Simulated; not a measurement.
Theory: DFT PBE, scalar-relativistic, plane waves, PAW. Settings: cutoff 420 eV, Γ-centred meshes spaced at most about 0.3 Å⁻¹ (2π included), Gaussian smearing. No spin polarisation in the final relaxations.

All energies are static (0 K, no zero-point motion). All come from trial cells, and lower structures may exist.

Question: These unrelaxed guesses for Mg3CdTe4 are each relaxed within their symmetry. Order them by the energy at which they end, lowest first.
A.

```
Mg Cd Te
1.0
     4.22869    0.00000    0.00000
    -2.11435    3.66216    0.00000
     0.00000    0.00000   13.77112
Mg Cd Te
3 1 4
Direct
  0.00000 0.00000 0.00000
  0.00000 0.00000 0.75000
  0.00000 0.00000 0.25000
  0.00000 0.00000 0.50000
  0.33333 0.66667 0.87500
  0.33333 0.66667 0.37500
  0.66667 0.33333 0.12500
  0.66667 0.33333 0.62500
```

B.

```
Mg Cd Te
1.0
     4.22463    0.00000    0.00000
     0.00000    4.22463    0.00000
     0.00000    0.00000   11.94907
Mg Cd Te
3 1 4
Direct
  0.50000 0.50000 0.25000
  0.00000 0.00000 0.50000
  0.50000 0.50000 0.75000
  0.00000 0.00000 0.00000
  0.50000 0.00000 0.37500
  0.00000 0.50000 0.62500
  0.50000 0.00000 0.87500
  0.00000 0.50000 0.12500
```

Answer: B (ends in P-4m2, 0 meV/atom), A (ends in P-3m1, 92 meV/atom).

Spin–orbit coupling, which can matter for Te, is left out. Cells relaxed within their symmetry can be saddle points. Some structure types and database cells were kept out of the candidates from the start, so a known form may be missing.

Run times: of two of the runs behind this (PBE cell relaxation; inputs of 8 atoms), the shorter took 63 s of wall time and the longer 2.9 min, on one thread of Intel Xeon 6975P-C (Granite Rapids). Launch command: `dft run input.yaml --threads 1 --pin off --max-ram 2560MiB --backend cpu --events-out ev --progress --plain --runs-dir out`. The hosts were shared with other jobs. The program was a development build.
